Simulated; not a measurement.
A crystal relaxed with r2SCAN has space group R3m:H (No. 160) and a = 4.480 Å, c = 22.034 Å.

```json
{"atom": "Zn", "site": "3a", "x": "0.6667", "y": "0.3333", "z": "0.3324"}
{"atom": "Xx", "site": "3a", "x": "0.3333", "y": "0.6667", "z": "0.1687"}
{"atom": "Te", "site": "3a", "x": "0.3333", "y": "0.6667", "z": "0.2965"}
{"atom": "Te", "site": "3a", "x": "0.0000", "y": "0.0000", "z": "0.1190"}
```

The r2SCAN gap is direct at Γ: 0.36 eV. The HSE06 gap is direct at Γ: 0.80 eV. Meshes: r2SCAN 6×6×6, HSE06 4×4×4.

**Question.** Which element is Xx?
A. Hg
B. Mg
C. Cd

**Answer.** A. Xx is Hg: an ordered 4-atom cell of ZnHgTe2 on the zincblende lattice (R3m). Around Zn lie 4 Te at 2.64–2.71 Å; around Hg lie 4 Te at 2.81–2.82 Å; around Te lie 3 Zn at 2.71 Å and 1 Hg at 2.82 Å; around Te lie 1 Zn at 2.64 Å and 3 Hg at 2.81 Å.

Spin-unpolarised throughout. Whether this structure exists isn't addressed.

Spin-orbit coupling is left out; in compounds of Pb, Bi, Tl or Hg it can lower a gap by up to about 1 eV, split its edges or invert the bands.

Cost: 5 timed runs behind this (inputs of 4 atoms) needed 31 s to 7.2 min of wall time each (median 1.7 min), on 2 threads of Arm Neoverse N1. For example: r2SCAN single point, 37 s; HSE06 single point, 7.2 min. This isn't a like-for-like benchmark. The hosts were shared, so the times are rough. The program was a development build.
